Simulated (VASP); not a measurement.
Wanted: the native input for a VASP 6.6.1 run.

```yaml
Task: single point
Functional: PBEsol
Potentials_or_basis: VASP PAW PBE potentials, release 64 (Cu, F)
Cutoff: 520 eV
k_mesh: 7 × 7 × 7
Occupations: gaussian, width 0.05 eV
Spin: collinear spin, antiferromagnetic start
Starting_moments: "[0.6, -0.6, 0.0, 0.0, 0.0, 0.0] μB"
Hubbard_terms: Cu d U = 4 eV
Supercell_matrix: "[0, 1, 1, 1, 0, 1, 1, 1, 0]"
Further_INCAR_settings: ALGO = Fast; EDIFF = 1e-07
```

The structure of CuF2 lies in POSCAR:

```
CuF2
1.0
   -1.4683460700      2.5432499900      4.7374939100
    2.9366921300      0.0000000000      4.7374939100
    1.4683460600      2.5432499900      0.0000000000
Cu F
2 4
Direct
    0.0000000000      0.0000000000      0.0000000000
    0.5000000000      0.5000000000      0.5000000000
    0.2926666667      0.9593333333      0.3740000000
    0.7926666667      0.4593333333      0.8740000000
    0.2073333333      0.5406666667      0.1260000000
    0.7073333333      0.0406666667      0.6260000000
```

The cell comes from a database or a generator and needn't be the stable form of this composition.

The input as run:

INCAR

```
SYSTEM = CuF2
ALGO     = Fast           ! electronic algorithm
EDIFF    = 1E-7           ! SCF threshold, eV
ENCUT    = 520            ! plane-wave cutoff, eV
GGA      = PS             ! functional
ISIF     = 2              ! what is computed and relaxed
ISMEAR   = 0              ! smearing method
ISPIN    = 2              ! spin polarisation
LASPH    = .TRUE.         ! aspherical terms in the spheres
LCHARG   = .TRUE.         ! write CHGCAR
LDAU     = .TRUE.         ! DFT+U
LDAUJ    = 0 0          
LDAUL    = 2 -1           ! shell
LDAUPRINT= 1            
LDAUTYPE = 2            
LDAUU    = 4 0            ! U, eV
LELF     = .TRUE.         ! ELF
LMAXMIX  = 4              ! l up to which the mixer works
LORBIT   = 11             ! projections on sites
LREAL    = .FALSE.        ! projectors in reciprocal space
LVHAR    = .TRUE.       
LWAVE    = .FALSE.        ! write WAVECAR
MAGMOM   = 0.6 -0.6 0 0 0 0 ! initial moments
NELM     = 100            ! most SCF steps
PREC     = Accurate       ! precision mode
SIGMA    = 0.05           ! smearing width, eV
```

KPOINTS

```
k-points
0
G
  7 7 7
  0 0 0
```

Potentials or basis: VASP PAW PBE potentials, release 64 (Cu, F).

Command:

```bash
$ cat potpaw_PBE.64/Cu/POTCAR potpaw_PBE.64/F/POTCAR > POTCAR
$ mpirun -np 1 vasp_std > vasp.out
```

Results of the run:

```json
{
 "Pressure": "-6.1 GPa",
 "Largest force": "1.673 eV/Å",
 "Band gap on the k mesh": "1.27 eV",
 "Net moment": "0.00 μB per cell",
 "Site moments": "Cu +0.79, -0.79; F -0.03, +0.03 μB",
 "Valence electrons inside the program's atomic spheres": "Cu 9.64; F 6.03"
}
```

Caveat: the PAW data sets were made with another functional, which shifts forces and pressure a little; an odd mesh through Γ misses points on the zone boundary, where band edges often lie.

It took 7 min on 1 thread of AMD EPYC 9R45 96-Core Processor (Zen 5) (shared host), peak memory 0.41 GiB.
